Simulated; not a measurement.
Level of theory: DFT PBE, scalar-relativistic, plane waves, PAW. Settings: cutoff 420 eV, Γ-centred meshes spaced at most about 0.3 Å⁻¹, and about 0.25 Å⁻¹ or finer for metals (2π included), Gaussian smearing. No spin polarisation.

These are static total energies at zero pressure.

Question: Which of these relaxed structures of Al5As is the lowest in energy?
A.

```
Al As
1.0
     5.02555    0.00000    0.00000
    -2.51277    4.35225    0.00000
     0.00000    0.00000    9.33231
Al As
10 2
Cartesian
  -1.6819 2.9131 4.6662
  0.0000 0.0000 2.3331
  3.3638 0.0000 4.6662
  1.6819 2.9131 0.0000
  0.0000 0.0000 6.9992
  0.0000 2.9015 6.9992
  2.5128 1.4508 2.3331
  0.8309 1.4391 4.6662
  -0.8309 1.4391 0.0000
  1.6617 0.0000 0.0000
  2.5128 1.4508 6.9992
  0.0000 2.9015 2.3331
```

B.

```
Al As
1.0
     4.31543    0.00000    0.00000
    -2.15772    3.73727    0.00000
     0.00000    0.00000   10.37728
Al As
5 1
Cartesian
  0.0000 2.4915 0.0000
  0.0000 2.4915 2.5304
  0.0000 2.4915 7.8469
  2.1577 1.2458 0.0000
  0.0000 2.4915 5.1886
  2.1577 1.2458 5.1886
```

Answer: A. The other, B, lies 0.52 eV/atom higher. Forms: A P6_322; B P-6m2. Counting Al atoms around As (those within 1.25 times the shortest such distance or 1.15 times the sum of covalent radii, 1.27 where that leaves under three; the shortest distance is added where it exceeds 1.18 times the sum of covalent radii): A has As 12 from 2.9 Å; B has As 3. Both come from invented guesses. The lowest form computed isn't among them: it has space group Pmm2 (No. 25), 19.3 Å³/atom and lies 91 meV/atom below the best shown. Even the lowest of the cells shown lies +0.07 eV/atom against the elements.

Cells relaxed within their symmetry can be saddle points. Some types were kept out of the candidates beforehand, so the set may lack a known form.
